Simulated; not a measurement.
Method: DFT PBE, scalar-relativistic, plane waves, PAW. All cells share a 420 eV cutoff and Γ-centred k meshes spaced at most about 0.3 Å⁻¹ (about 0.25 or finer for metals, 2π included). Spin is collinear in cells that carry moments; the others ran without spin or lost their moments.

These are static total energies at zero pressure.

Two relaxed structures of InMoSe3:

A. (parallel moments up to 0.7 μB)

```xyz
10
Lattice="7.0335 0.0000 0.0000 -3.5168 6.0912 0.0000 0.0000 0.0000 5.9657" Properties=species:S:1:pos:R:3 pbc="T T T"
In    0.0000    4.0608    4.4742
In    3.5168    2.0304    1.4914
Mo    0.0000    0.0000    0.0000
Mo    0.0000    0.0000    2.9828
Se   -1.7260    5.0573    1.4914
Se    1.7907    1.0339    4.4742
Se    0.0000    2.0678    1.4914
Se    5.2428    1.0339    4.4742
Se    1.7260    5.0573    1.4914
Se    3.5168    4.0235    4.4742
```

B. (no moments)

```xyz
10
Lattice="3.5589 0.0000 0.0000 -1.7794 3.0821 0.0000 0.0000 0.0000 24.9426" Properties=species:S:1:pos:R:3 pbc="T T T"
In    0.0000    0.0000   23.5463
In    0.0000    0.0000    1.3962
Mo    0.0000    2.0547   16.4008
Mo    0.0000    2.0547    8.5417
Se    0.0000    2.0547   21.9874
Se    0.0000    2.0547    2.9552
Se    0.0000    0.0000   17.9963
Se    0.0000    0.0000   14.8052
Se    0.0000    0.0000    6.9462
Se    0.0000    0.0000   10.1374
```

Question: Which is lower in energy, and by how much?

Answer: B is lower, by 194 meV/atom. A has the hexagonal perovskite (2H) type, space group P6_3/mmc (No. 194), 25.6 Å³/atom and no gap on its mesh; B has space group P-6m2 (No. 187), 27.4 Å³/atom and a gap of 0.10 eV. Counting Se atoms around In and Mo (those within 1.25 times the shortest such distance or 1.15 times the sum of covalent radii, 1.27 where that leaves under three; the shortest distance is added where it exceeds 1.18 times the sum of covalent radii), A has In 12 from 3.5 Å, Mo 6 and B has In 3, Mo 6. Their magnetic states differ too. In A, In has 12 Se at 3.52–3.59 Å; Mo is surrounded by 6 Se at 2.55 Å and 2 Mo at 2.98 Å; around Se lie 2 Mo at 2.55 Å, 8 Se at 3.45–3.63 Å and 4 In at 3.52–3.59 Å. In B, In has 3 Se at 2.58 Å and 1 In at 2.79 Å; Mo has 6 Se at 2.60 Å; Se on its first site is surrounded by 3 In at 2.58 Å; 2 more sites not described. Both come from invented guesses.

No dispersion correction is applied, so the spacing and binding between layers, chains or molecules are poorly described (P-6m2), and this can change margins and order among such cells. Kohn–Sham gaps at this level usually fall short of measured ones. The magnetic state reached may not be the lowest. Cells relaxed within their symmetry can be saddle points. Some candidate types were left out of the draw beforehand, so a known form may be missing.
